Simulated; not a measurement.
The system is CuO.

```
Cu O
1.0
     2.83633    0.00000    0.00000
    -1.41816    2.45633    0.00000
     0.00000    0.00000    2.76811
Cu O
1 1
Direct
  0.00000 0.00000 0.00000
  0.66667 0.33333 0.50000
```

Measurements of this composition are mostly on another form, of space group No. 15.

Base run:

| Item | Value |
| --- | --- |
| Program | unnamed code |
| Functional | PBEsol |
| Potentials or basis | built-in PAW |
| Cutoff | 420 eV (not typed: the program's choice for these potentials) |
| k mesh | 11 × 11 × 10 |
| Occupations | fermi-dirac, width 0.05 eV |
| Spin | no spin polarisation |

Its results: band gap on the k mesh none (metal or under the smearing width); pressure -9.4 GPa.

**Question.** After a change of settings the same cell gave: band gap on the k mesh none (metal or under the smearing width); pressure -16.3 GPa. Which change was it?
A. functional from PBEsol to LDA
B. functional from PBEsol to LDA; hubbard terms from none to Cu d U = 4.5 eV; hubbard projectors from none to ortho-atomic (the default)
C. functional from PBEsol to r2SCAN; cutoff from 420 eV (not typed: the program's choice for these potentials) to 500 eV (not typed: the program's choice for these potentials)
D. hubbard terms from none to Cu d U = 5.3 eV; hubbard projectors from none to ortho-atomic (the default)

**Answer.** A.

LDA binds more tightly than PBEsol, so the same cell stands under less pressure.

Caveats: an odd number of electrons without spin polarisation forces a metal; a magnetic or distorted state may lie lower; the run has no spin polarisation; semilocal functionals often make such compounds metallic where correlation or magnetic order opens a gap, which also shifts bond lengths; the PAW data sets come from PBE, with cores solved anew for the run's functional, which leaves a small shift of forces and pressure; so large a pressure means that the cell lies far from this level's equilibrium, or that cutoff or potentials fall short (some runs).

Runs at the PBE level aren't shown here.

Run times: 7 timed runs behind this (inputs of 2 atoms) took 3.2 to 9.1 s of wall time each (median 4.5 s), on 2 threads of Arm Neoverse V1 or Arm Neoverse V2. For example: PBEsol band structure, 3.6 s; LDA+U band structure, 3.9 s; PBEsol+U band structure, 4.5 s; r2SCAN band structure, 8 s; r2SCAN+U band structure, 9.1 s. Launch command: `dft run input.yaml --threads 2 --pin off --max-ram 5632MiB --backend cpu --events-out ev --progress --plain --runs-dir out`. Each time covers all that its run computed. The hosts were shared with other jobs. The program was a development build.
